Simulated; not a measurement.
## LaCu$_{2}$ under several functionals and dispersion corrections (calculated)

Starting cell:

```xyz
3
Lattice="4.3555 0.0000 0.0000 -2.1778 3.7720 0.0000 0.0000 0.0000 3.7903" Properties=species:S:1:pos:R:3 pbc="T T T"
La    0.0000    0.0000    0.0000
Cu    0.0000    2.5147    1.8952
Cu    2.1778    1.2573    1.8952
```

Plane waves and PAW, scalar-relativistic (no spin–orbit coupling), 8×8×6 k-mesh. No spin polarisation. In the setting of the table the starting cell (space group P6/mmm) has 4.356 × 4.356 × 3.790 Å, angles 90.0 / 90.0 / 120.0°. Each functional was followed to zero pressure with shape and atoms relaxed, then fitted over four more volumes within ±4 % of it.

(1) What cell, stiffness and gap does each give?

Answers

(1) 
```tsv
functional	V0 (Å³/atom)	cell	B0 (GPa)	B′ from the pressures	gap on the mesh	cutoff (eV)
PBEsol	19.71	4.285 × 4.285 × 3.719 Å, angles 90.0 / 90.0 / 120.0°	75	–	zero (metallic on this mesh)	420
revPBE + D4	19.94	4.331 × 4.331 × 3.680 Å, angles 90.0 / 90.0 / 120.0°	70	–	zero (metallic on this mesh)	420
RPBE + D4	19.96	4.343 × 4.343 × 3.673 Å, angles 90.0 / 90.0 / 120.0°	68	3.5	zero (metallic on this mesh)	420
LDA	19.02	4.227 × 4.227 × 3.682 Å, angles 90.0 / 90.0 / 120.0°	83	3.4	zero (metallic on this mesh)	420
BLYP + D3(BJ)	19.53	4.292 × 4.292 × 3.675 Å, angles 90.0 / 90.0 / 120.0°	76	–	zero (metallic on this mesh)	420
```

The volumes span 5.0 %, from LDA to RPBE + D4, and the stiffness falls as the cell grows. B′ is left blank where a third-order fit to these five points leaves it in doubt.

Caveats: the cell was built on a prototype listed for this compound, which may not be its ambient form.

Points behind the fit for revPBE + D4:

```csv
V (Å³/atom),E − Emin (meV/atom),P (GPa)
19.133,7.58,3.14
19.532,1.86,1.52
19.931,0.00,0.06
20.329,1.59,-1.31
20.728,6.36,-2.50
```

Timing: 30 of the runs behind this (inputs of 3 atoms) took 3.3 to 6.5 s of wall time each (median 5.4 s), on 4 threads of Arm Neoverse V1. Among them: LDA fixed-volume relaxation (6 runs), 4.1 to 6.2 s each; PBEsol fixed-volume relaxation (6 runs), 4.4 to 6.3 s each. Launch command: `dft run input.yaml --threads 4 --pin off --max-ram 6144MiB --backend cpu --events-out ev --progress --plain --runs-dir out`. The times give a sense of scale, and aren't a controlled comparison. The hosts were shared, and the program was a development build.
